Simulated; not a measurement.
Computed with DFT PBE, scalar-relativistic, plane waves, PAW. Cutoff 420 eV, Γ-centred meshes of about 0.25 Å⁻¹ or finer for metals and 0.3 Å⁻¹ for insulators (2π included), Gaussian smearing. No spin polarisation.

A search over trial structures of GaOs₄ gave this relaxed cell.

```
Ga Os
1.0
     4.04077   -3.74837    0.00000
     4.04077    3.74837    0.00000
     0.00000    0.00000    2.72553
Ga Os
1 4
Direct
  0.00000 0.00000 0.50000
  0.29506 0.70494 0.00000
  0.70494 0.29506 0.00000
  0.69144 0.69144 0.50000
  0.30856 0.30856 0.50000
```

Wave vectors count in units of this cell's reciprocal vectors.

**Question.** Does it survive phonon and random-displacement tests?

**Answer.** No. The phonons on a 1×1×4 q mesh of the computed 5-atom cell go imaginary, to 41i cm⁻¹ at q = (0.00, 0.00, 0.00). (Phonon run: 6×6×12 k mesh, Gaussian smearing of 0.10 eV.) With atoms moved at random and symmetry off, it falls by 561 meV/atom into Cmmm (No. 65). Conventional cell: a = 4.412 Å, b = 11.924 Å, c = 2.771 Å. Ga is surrounded by 8 Os at 2.60–2.66 Å and 2 Ga at 2.77 Å; Os on its first site has 2 Ga at 2.60 Å and 9 Os at 2.70–2.77 Å; around Os on its second site lie 10 Os at 2.63–2.77 Å and 2 Ga at 2.66 Å.

Space group Cmmm (No. 65). a = 4.412 Å, b = 11.924 Å, c = 2.771 Å, α = 90.00°, β = 90.00°, γ = 90.00°
```tsv
atom	site	symmetry	x	y	z
Ga	2c	mmm	0.5000	0.0000	0.5000
Os	4j	m2m	0.5000	0.3847	0.5000
Os	4i	m2m	0.0000	0.3099	0.0000
```

Spin–orbit coupling, which can matter for Os, is left out. Phonons of metals hang on the k mesh and the smearing.

Wall time of the runs, where recorded: PBE cell relaxation (2 runs, 5 atoms), 2.3 to 3.9 min each on one thread; PBE phonon run, 7.2 min on 3 threads. They ran on Intel Xeon at 2.7 GHz. Launch command of the longest: `dft run input.yaml --threads 3 --pin off --max-ram 7680MiB --backend cpu --events-out ev --progress --plain --runs-dir out`. This isn't a like-for-like benchmark. The hosts were shared, so the times are rough. The program was a development build.
